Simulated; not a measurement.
Recipe of this trial structure of Si4C: random cell by space group and Wyckoff sites (R-3m, No. 166). Lengths were set from tabulated atomic sizes, so they are only a guess.

```cif
data_structure
_symmetry_space_group_name_H-M 'P 1'
_symmetry_Int_Tables_number 1
_cell_length_a 4.3129
_cell_length_b 4.3129
_cell_length_c 4.3129
_cell_angle_alpha 75.400
_cell_angle_beta 75.400
_cell_angle_gamma 75.400
_cell_volume 73.59
loop_
_atom_site_label
_atom_site_type_symbol
_atom_site_fract_x
_atom_site_fract_y
_atom_site_fract_z
_atom_site_occupancy
Si1 Si 0.50000 0.50000 0.50000 1
Si2 Si 0.00000 0.00000 0.50000 1
Si3 Si 0.50000 0.00000 0.00000 1
Si4 Si 0.00000 0.50000 0.00000 1
C1 C 0.00000 0.00000 0.00000 1
```

Level of theory: DFT PBE, scalar-relativistic, plane waves, PAW. Cutoff 420 eV, Gaussian smearing, Γ-centred meshes. Cell and atoms relax first on a coarse mesh and then on a finer one. In between, the cell is made exact in the group found at 0.06 Å. In metals the finer mesh still leaves noise of several meV/atom or more. The steps can't lower the symmetry of their start. No spin polarisation in the relaxation; trial moments died out in a coarse test.

A guess keeps its type if space group and coordination stay and the shape of the cell changes little (axis ratios within about 15 %, angles within 6°); the volume may change.

Task: Will the relaxed cell still be of the starting type?

Result: It keeps its type. The symmetry stays R-3m (No. 166). The volume per atom shrinks by 10.7 %, from 14.7 to 13.1 Å³. The shortest distance goes from 2.16 Å (Si–C) to 2.05 Å (Si–C). The ratio c/a of the conventional cell changes by a factor of 0.90. Counting neighbours within 15 % of an atom's shortest distance, the start has C 6, Si 2/6 and the end C 6, Si 2/6.

Formation energies are uncorrected and refer to the elements' standard structures at the same level.

Task: At what energy does it end?

Result: +0.87 eV/atom. The separate elements lie lower, so it is unstable against them.

The last run used a 12×12×12 mesh for its 5-atom cell and Gaussian smearing of 0.10 eV. The reference form of C is held partly by dispersion forces, which this level lacks. Symmetry constrained the relaxation, so the result can be a saddle point. Another cell of Si4C relaxed alike, in I4/mmm, lies 223 meV/atom lower, so this cell isn't the stable form at this level.

In counts of neighbours, a slash parts the counts of unlike sites.

Wall time of the runs with 5 atoms in the input, where recorded: PBE single point (3 runs), 3.9 to 16 s each; PBE cell relaxation (3 runs), 26 to 75 s each. They ran on one thread of AMD EPYC (Zen 3). Launch command: `dft run input.yaml --threads 1 --pin off --max-ram 2560MiB --backend cpu --events-out ev --progress --plain --runs-dir out`. The times give a sense of scale, and aren't a controlled comparison. The hosts were shared with other jobs. The program was a development build.
